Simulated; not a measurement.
## Relaxation: CsYCdSe3

The input file (plane waves):

```yaml
crystal:
  lattice:
    - [4.05921524, -0.02642436, 0.01361816]
    - [2.07891737, -7.68384061, 0.00796711]
    - [-0.03554802, 0.00161996, -10.6366243]
  atoms:
    - { symbol: Cs, position: [0.769598, 0.525683, 0.767606] }
    - { symbol: Cs, position: [0.241, 0.47792, 0.258763] }
    - { symbol: "Y", position: [0.967342, 0.982232, 0.99529] }
    - { symbol: "Y", position: [0.015915, 0.989718, 0.473718] }
    - { symbol: Cd, position: [0.524673, 0.088983, 0.769451] }
    - { symbol: Cd, position: [0.53832, 0.882083, 0.241789] }
    - { symbol: Se, position: [0.422579, 0.236831, 0.952243] }
    - { symbol: Se, position: [0.562717, 0.765529, 0.454533] }
    - { symbol: Se, position: [0.657595, 0.727554, 0.059963] }
    - { symbol: Se, position: [0.355458, 0.238232, 0.552662] }
    - { symbol: Se, position: [0.027338, 0.860771, 0.752896] }
    - { symbol: Se, position: [0.954639, 0.118496, 0.23643] }
kpoints:
  mp_grid: { grid: [5, 3, 2], shift: [0.5, 0.5, 0.0] }
magnetization:
  spin_polarized: false
scf:
  occupations: { method: fermi_dirac }
  lower_state_search: "off"
hamiltonian:
  pseudopotentials: { kind: paw }
  xc: r2scan
basis:
  ecutwfc: 500
  fft_grid_basis: typed
relax:
  max_steps: 40
  cell: { p_target: 0.0 }
  f_tol: 0.03
output:
  forces: true
  stress: true
  eigenvalues: true
  populations: true
  elf: true
  write_potential: true
  volumetric_format: npy
  dos:
    e_range: [-12, 8]
    de: 0.05
    projected: { site_lists: { Cd: [Cd], Cs: [Cs], Se: [Se], "Y": ["Y"] } }
  write_density: true
  bader: false
checkpoint:
  read: saved_state
```

Launch command:

```bash
dft run input.yaml --threads 2 --pin off --max-ram 3584MiB --backend cpu --events-out ev --progress --plain --runs-dir out
```

Origin of the cell: a known structure type with other elements, at an estimated volume, so it need not be a known compound.

The smearing width isn't typed, so it takes its default of 0.1 eV.

The saved state is a converged single point of the same cell.

Steps («new basis» is an SCF on plane waves selected anew at the same cell):

| step | ΔF (meV/atom) | max force component (eV/Å) | P (GPa) | volume (Å³) | SCF iterations | step was |
| --- | --- | --- | --- | --- | --- | --- |
| 1 | 0.0 | 4.102 | 11.21 | 331.17 | 6 | accepted |
| 2 | -237.6 | 0.963 | 2.59 | 355.33 | 8 | accepted |
| 3 | -291.5 | 0.480 | 0.64 | 378.23 | 8 | accepted |
| 4 | -300.3 | 0.049 | 0.06 | 384.17 | 7 | accepted |
| 5 | -300.4 | 0.009 | 0.00 | 384.86 | 7 | accepted |
| 6 | -301.3 | 0.009 | 0.01 | 384.86 | 8 | new basis |

Step 1, with forces in eV/Å:

```xyz
12
Lattice="4.059 -0.026 0.014 2.079 -7.684 0.008 -0.036 0.002 -10.637" Properties=species:S:1:pos:R:3:forces:R:3 pbc="T T T" step=1
Cs    4.190   -4.058   -8.150   -0.472    0.799    0.341
Cs    1.963   -3.678   -2.745    0.205    0.333   -0.224
Y     5.933   -7.571  -10.566    1.713    0.718   -0.383
Y     2.105   -7.604   -5.031   -2.261   -2.660   -1.978
Cd    2.287   -0.696   -8.177   -2.014    0.142    4.102
Cd    4.010   -6.792   -2.557    0.223   -2.140   -1.609
Se    2.174   -1.829  -10.121   -1.368   -2.614   -3.319
Se    3.860   -5.896   -4.821    2.267    3.024   -0.785
Se    4.180   -5.608   -0.623   -0.253    1.679    3.072
Se    1.918   -1.839   -5.872    0.081   -0.114    0.169
Se    1.874   -6.614   -8.001    2.498    1.014    0.723
Se    4.113   -0.935   -2.501   -0.618   -0.181   -0.109
```

Step 2, with forces in eV/Å:

```xyz
12
Lattice="4.148 -0.002 0.008 2.077 -7.837 -0.011 -0.022 -0.021 -10.933" Properties=species:S:1:pos:R:3:forces:R:3 pbc="T T T" step=2
Cs    4.235   -4.079   -8.359   -0.217    0.320    0.224
Cs    2.002   -3.732   -2.846    0.097    0.075   -0.063
Y     6.136   -7.695  -10.896    0.445   -0.124    0.044
Y     2.043   -7.878   -5.341   -0.375    0.112   -0.536
Cd    2.272   -0.726   -8.292   -0.856    0.229    0.801
Cd    4.074   -6.961   -2.668    0.165   -0.759   -0.674
Se    2.152   -1.926  -10.459   -0.299    0.236   -0.625
Se    3.988   -5.903   -4.998    0.375    0.025   -0.028
Se    4.214   -5.671   -0.573   -0.190   -0.101    0.816
Se    1.955   -1.904   -6.021    0.204   -0.109    0.176
Se    1.987   -6.771   -8.194    0.963   -0.406    0.068
Se    4.161   -0.933   -2.608   -0.312    0.501   -0.202
```

Step 3, with forces in eV/Å:

```xyz
12
Lattice="4.308 0.014 0.001 2.129 -7.846 0.014 -0.003 0.018 -11.181" Properties=species:S:1:pos:R:3:forces:R:3 pbc="T T T" step=3
Cs    4.365   -4.001   -8.470   -0.048    0.069    0.082
Cs    2.084   -3.729   -2.846    0.021    0.063    0.030
Y     6.401   -7.727  -11.184    0.153   -0.091   -0.013
Y     2.132   -7.795   -5.583   -0.203    0.116    0.011
Cd    2.249   -0.614   -8.350   -0.196    0.091    0.123
Cd    4.222   -7.024   -2.773    0.070   -0.293   -0.219
Se    2.160   -1.762  -10.622   -0.025   -0.221   -0.480
Se    4.206   -5.894   -5.090    0.166    0.148   -0.128
Se    4.298   -5.840   -0.522   -0.114    0.088    0.264
Se    2.105   -1.813   -6.064    0.160   -0.144   -0.071
Se    2.180   -6.888   -8.425    0.030    0.187    0.281
Se    4.266   -0.801   -2.816   -0.015   -0.012    0.120
```

Step 4, with forces in eV/Å:

```xyz
12
Lattice="4.274 -0.001 -0.001 2.138 -8.053 -0.011 0.004 -0.014 -11.161" Properties=species:S:1:pos:R:3:forces:R:3 pbc="T T T" step=4
Cs    4.284   -4.108   -8.401   -0.008    0.027    0.009
Cs    2.126   -3.820   -2.818    0.004   -0.023    0.004
Y     6.412   -7.996  -11.187   -0.003    0.007    0.004
Y     2.134   -7.990   -5.604   -0.008   -0.008   -0.002
Cd    2.139   -0.625   -8.384   -0.002   -0.027    0.000
Cd    4.268   -7.300   -2.813   -0.001    0.027    0.000
Se    2.137   -1.852  -10.674   -0.003    0.004    0.001
Se    4.267   -6.080   -5.105    0.012   -0.004   -0.001
Se    4.268   -6.069   -0.525    0.006   -0.018   -0.011
Se    2.132   -1.852   -6.095    0.004    0.016   -0.004
Se    2.140   -7.069   -8.395   -0.006    0.046   -0.001
Se    4.265   -0.857   -2.803    0.006   -0.049    0.002
```

Step 6, with forces in eV/Å:

```xyz
12
Lattice="4.274 -0.001 0.000 2.138 -8.063 -0.003 -0.001 -0.004 -11.169" Properties=species:S:1:pos:R:3:forces:R:3 pbc="T T T" step=6
Cs    4.267   -4.082   -8.393    0.001    0.001    0.000
Cs    2.132   -3.844   -2.811    0.000   -0.002    0.002
Y     6.405   -7.996  -11.186    0.000   -0.002   -0.001
Y     2.132   -7.994   -5.602    0.000    0.003    0.001
Cd    2.131   -0.607   -8.391   -0.001    0.008   -0.003
Cd    4.269   -7.319   -2.810    0.000   -0.009    0.001
Se    2.130   -1.841  -10.676    0.001    0.003    0.002
Se    4.269   -6.086   -5.096    0.000   -0.003   -0.001
Se    4.269   -6.084   -0.524    0.000    0.000    0.001
Se    2.130   -1.839   -6.105    0.001   -0.001    0.000
Se    2.132   -7.052   -8.395   -0.001   -0.004    0.001
Se    4.268   -0.874   -2.805    0.001    0.005   -0.003
```

```yaml
Free_energy_lowered_by: 301.3 meV/atom
Volume_change: 16.21 %
Final_pressure: 0.01 GPa
Relaxation_steps_listed: 6
```

The run took 600 s of wall time on 2 CPU thread(s) of a shared host, from a saved density.
